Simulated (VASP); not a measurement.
**MgCl₂ in VASP 6.6.1, single-point calculation**

INCAR

```
LCHARG = .FALSE.
AMIX = 0.2
PREC = Accurate
IBRION = -1
LWAVE = .FALSE.
SIGMA = 0.02
ISMEAR = -1
NBANDS = 15
BMIX = 0.0001
ISIF = 2
LREAL = .FALSE.
LASPH = .TRUE.
EDIFF = 1E-7
METAGGA = MS2
NELM = 50
ENCUT = 520
NSW = 0
```

KPOINTS

```
KPOINTS created by Atomic Simulation Environment
0
Gamma
8 8 8
0 0 0
```

POSCAR

```
Mg Cl
 1.0000000000000000
     1.7657080631221609    1.0194320255705391    5.6893065960970137
    -1.7657080631221609    1.0194320255705391    5.6893065960970137
     0.0000000000000000   -2.0388640510910774    5.6893065961059728
 Mg  Cl
   1   2
Cartesian
 -0.0000000000000000  0.0000000000000000  0.0000000000000000
  0.0000000000000000  0.0000000000125997  4.3009109972216475
  0.0000000000000000  0.0000000000374013 12.7670087910783536
```

The recommended PBE PAW datasets give the neutral cell 16 valence electrons.

Command

```
mpirun -np 1 vasp_std
```

**Question.** How does this run end, and what does it give?

**Answer.** It converged. Results: gap between bands v and c on the k mesh 6.71 eV; least direct gap on the k mesh 6.71 eV; pressure 2.8 GPa; largest force 0.12 eV/Å. Band v is the last that the valence electrons fill when counted band by band, and c is the next.

OSZICAR

```
N       E                     dE             d eps       ncg     rms          rms(c)
DAV:   1     0.616686427551E+02    0.61669E+02   -0.67182E+03  1990   0.875E+02
DAV:   2    -0.274196403557E+02   -0.89088E+02   -0.82073E+02  2836   0.171E+02
DAV:   3    -0.331511137611E+02   -0.57315E+01   -0.57129E+01  2657   0.481E+01
DAV:   4    -0.331964223572E+02   -0.45309E-01   -0.45301E-01  2314   0.519E+00
DAV:   5    -0.331971164981E+02   -0.69414E-03   -0.69412E-03  2664   0.647E-01    0.585E+00
DAV:   6    -0.241676491662E+02    0.90295E+01   -0.27292E+00  1950   0.174E+01    0.392E+00
DAV:   7    -0.243209896388E+02   -0.15334E+00   -0.40284E-01  2006   0.427E+00    0.356E+00
DAV:   8    -0.243586411144E+02   -0.37651E-01   -0.38770E-02  2671   0.128E+00    0.309E+00
DAV:   9    -0.243991807870E+02   -0.40540E-01   -0.32205E-02  1999   0.165E+00    0.752E-01
DAV:  10    -0.244046064284E+02   -0.54256E-02   -0.81741E-03  2335   0.784E-01    0.346E-01
DAV:  11    -0.244040752990E+02    0.53113E-03   -0.71442E-04  2517   0.197E-01    0.264E-01
DAV:  12    -0.244040326668E+02    0.42632E-04   -0.41637E-04  2258   0.133E-01    0.138E-01
DAV:  13    -0.244040998729E+02   -0.67206E-04   -0.41454E-05  2412   0.514E-02    0.826E-02
DAV:  14    -0.244041734805E+02   -0.73608E-04   -0.16483E-04  2111   0.106E-01    0.152E-02
DAV:  15    -0.244041713781E+02    0.21024E-05   -0.84507E-06  2524   0.239E-02    0.155E-02
DAV:  16    -0.244041717182E+02   -0.34008E-06   -0.54440E-07  2475   0.562E-03    0.946E-03
DAV:  17    -0.244041712941E+02    0.42406E-06   -0.42693E-07  2188   0.556E-03    0.385E-03
DAV:  18    -0.244041708724E+02    0.42169E-06   -0.78239E-08  1563   0.244E-03    0.134E-03
DAV:  19    -0.244041708720E+02    0.44474E-09   -0.14271E-08  1108   0.108E-03
   1 F= -.24404171E+02 E0= -.24404171E+02  d E =-.597767E-12
```

Standard output (part)

```
POSCAR found type information on POSCAR MgCl
 POSCAR found :  2 types and       3 ions
 LDA part: xc-table for (None), standard interpolation
 POSCAR, INCAR and KPOINTS ok, starting setup
 WAVECAR not read
 entering main loop
```

On sound settings PBE gives a gap of 5.85 eV on its mesh and a pressure of 4.5 GPa for the intended cell.

Cost: the VASP run behind this (3 atoms in its input) took 5.3 min (wall time) on one MPI rank of Intel Xeon 6975P-C. The host was shared with other jobs.
